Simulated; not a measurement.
Computed with DFT PBE, scalar-relativistic, plane waves, PAW. Cutoff 420 eV, Γ-centred meshes of about 0.25 Å⁻¹ or finer for metals and 0.3 Å⁻¹ for insulators (2π included), Gaussian smearing. No spin polarisation.

All energies are static (0 K, no zero-point motion).

Two relaxed structures of In2GeO3:

A.

```xyz
12
Lattice="5.8432 0.0000 0.0000 -2.9216 5.0603 0.0000 0.0000 0.0000 6.3584" Properties=species:S:1:pos:R:3 pbc="T T T"
In    0.0000    0.0000    3.1792
In    0.0000    3.3736    4.2845
In    2.9216    1.6868    2.0738
In    0.0000    0.0000    0.0000
Ge    2.9216    1.6868    5.5079
Ge    0.0000    3.3736    0.8504
O     4.4427    0.8086    4.7996
O     2.9216    3.4432    4.7996
O     1.4005    0.8086    4.7996
O     0.0000    1.6171    1.5588
O     1.5211    4.2518    1.5588
O    -1.5211    4.2518    1.5588
```

B.

```xyz
12
Lattice="2.6872 -4.6569 0.0000 2.6872 4.6569 0.0000 -1.8048 0.0000 7.3923" Properties=species:S:1:pos:R:3 pbc="T T T"
In    2.6872    0.0000    0.0000
In   -0.9024    0.0000    3.6961
In    1.7848    1.5776    3.6961
In    1.7848   -1.5776    3.6961
Ge    2.6872    3.1047    0.0000
Ge    2.6872   -3.1047    0.0000
O     1.7058    1.6991    1.0160
O     1.8637    1.6991    6.3762
O     1.8637   -1.6991    6.3762
O     1.7058   -1.6991    1.0160
O     4.6482    0.0000    1.0166
O    -1.0787    0.0000    6.3757
```

Question: Which would you expect to be lower, and how large is the difference?

Answer: B is lower, by 66 meV/atom. A has space group P-3m1 (No. 164), 15.7 Å³/atom and a gap of 0.26 eV on its mesh; B has space group C2/m (No. 12), 15.4 Å³/atom and no gap. The shortest distance is 1.89 Å (Ge–O) in A and 1.99 Å (Ge–O) in B. In A, In on a site of symmetry -3m has 6 O at 2.29 Å; Ge has 3 O at 1.89 Å and 1 In at 2.92 Å; around O lie 1 Ge at 1.89 Å, 2 In at 2.25–2.29 Å, 2 O at 2.80 Å, 2 In at 2.97 Å, 2 O at 3.04 Å and 1 In at 3.24 Å; 2 more sites not described. In B, In on a site of symmetry 2/m is surrounded by 6 O at 2.21 Å; Ge is surrounded by 6 O at 1.99 Å; O on a site of symmetry 1 has 2 Ge at 1.99 Å, 1 In at 2.21 Å, 1 O at 2.50 Å and 1 In at 2.68 Å; 3 more sites not described. Both come from trial cells of a structure search, whose lowest cell (Cmc2_1, 18.4 Å³/atom) lies 35 meV/atom below the lower of the two.

Kohn–Sham gaps at this level usually fall short of measured ones. Small gaps are read on the mesh alone, and bands can cross between its points. Cells relaxed within their symmetry can be saddle points. Some candidate types were left out of the draw beforehand, so a known form may be missing.

Timing: 3 of the runs behind this (PBE cell relaxation; inputs of 12 atoms) took 2 to 8.4 min of wall time each, on one thread of Arm Neoverse V2. Launch command: `dft run input.yaml --threads 1 --pin off --max-ram 2560MiB --backend cpu --events-out ev --progress --plain --runs-dir out`. The hosts were shared with other jobs. The program was a development build.
